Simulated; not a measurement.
A crystal relaxed with r2SCAN in a PAW code has space group I-42m (No. 121) and a = 5.135 Å, c = 10.256 Å.

| atom | site | x | y | z |
| --- | --- | --- | --- | --- |
| As | 2a | 0.0000 | 0.0000 | 0.0000 |
| B | 8i | 0.2655 | 0.2655 | 0.3802 |
| Xx | 4d | 0.5000 | 0.0000 | 0.2500 |
| Xx | 2b | 0.5000 | 0.5000 | 0.0000 |

The r2SCAN gap is indirect, 0.94 eV (Γ to Γ–M (0.30 of the way from Γ)), below the direct gap of 0.96 eV at Γ. Least and direct gap differ so little that the kind isn't settled. HSE06 gives an indirect gap of 1.34 eV, from Γ to Γ–M (0.30 of the way from Γ); the least direct gap is 1.36 eV at Γ. Least and direct gap differ so little that the kind isn't settled. Meshes: r2SCAN 8×8×8, HSE06 4×4×4.

Problem. Which element is Xx?
A. P
B. Nb
C. Bi
D. Sb

Solution. D. Xx is Sb: an ordered 8-atom cell of B4Sb3As on the zincblende lattice (I-42m). As is surrounded by 4 B at 2.10 Å; B is surrounded by 1 As at 2.10 Å and 3 Sb at 2.26–2.29 Å; Sb is surrounded by 4 B at 2.26 Å; Sb is surrounded by 4 B at 2.29 Å.

These are computed values for a spin-unpolarised cell that may be hypothetical; none is a measurement.

No spin-orbit coupling is included; it can move band edges with weight on the heavy atoms by tenths of an eV.

Where an edge lies off the special points, it is a point of the mesh or the k point where a search put PBE's edge or least direct gap, reused for the other functionals, whose own edges may lie a little apart.

The meshes of the hybrids are coarse, so their gaps aren't converged to the digits shown.

Run times: 6 timed runs behind this (inputs of 8 atoms) needed 28 s to 6.1 min of wall time each (median 64 s), on 4 threads of Intel Xeon at 2.5 GHz (Skylake/Cascade Lake). For example: PBE band structure, 28 s; r2SCAN single point, 35 s; PBE relaxation, 48 s; r2SCAN relaxation, 80 s; HSE06 single point, 6.1 min. Each time covers all that its run computed. The hosts were shared with other jobs. The program was a development build.
